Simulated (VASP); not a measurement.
Input of a VASP 6.6.1 run:

The input INCAR:

```
PREC = Accurate
ENCUT = 520
EDIFF = 1E-6
ISMEAR = 1
SIGMA = 0.1
LREAL = False
LASPH = True
NELM = 60
ALGO = Fast
ISIF = 2
LWAVE = False
LCHARG = False
GGA = CA
KPAR = 4
```

KPOINTS

```
regular mesh
0
Gamma
  20 20 4
```

File POSCAR:

```
Pd                                      
1.0
    2.7151203200      0.0000000000      0.0000000000
   -1.3575602100      2.3513632300      0.0000000000
    0.0000000000      0.0000000000     24.4220771749
  Pd            
    11
Direct
     0.0000000000000000    0.0000000000000000    0.0004515901227686
     0.3333330000000032    0.6666669999999968    0.0917053786885924
     0.6666669999999968    0.3333330000000032    0.1823642525300733
     0.0000000000000000    0.0000000000000000    0.2730669016379013
     0.3333330000000032    0.6666669999999968    0.3638464125306943
     0.6666669999999968    0.3333330000000032    0.4545454399999969
     0.0000000000000000    1.0000000000000000    0.5452444574693058
     0.3333330000000032    0.6666669999999968    0.6360239683620987
     0.6666669999999968    0.3333330000000032    0.7267266174699267
     1.0000000000000000    0.0000000000000000    0.8173854913114076
     0.3333330000000032    0.6666669999999968    0.9086392798772314
```

Potentials or basis: VASP PAW LDA potentials, release 64 (Pd).

Launch:

```console
$ cat potpaw_LDA.64/Pd/POTCAR > POTCAR
$ mpirun -np 4 vasp_std > vasp.out
```

Task: Predict the pressure.

Result: -0.2 GPa.

Task: Estimate the largest force.

Result: 0.008 eV/Å.

Task: Estimate the band gap on the k mesh.

Result: None (metal or under the smearing width).

Stress tensor (GPa, compression positive):
```
-0.22  0.00  0.00
 0.00 -0.22  0.00
 0.00  0.00  0.00
```

The LDA single point behind this (11 atoms in its input) took 6.8 min of wall time on 4 MPI ranks of Intel Xeon 6975P-C (Granite Rapids). The host was shared with other jobs.
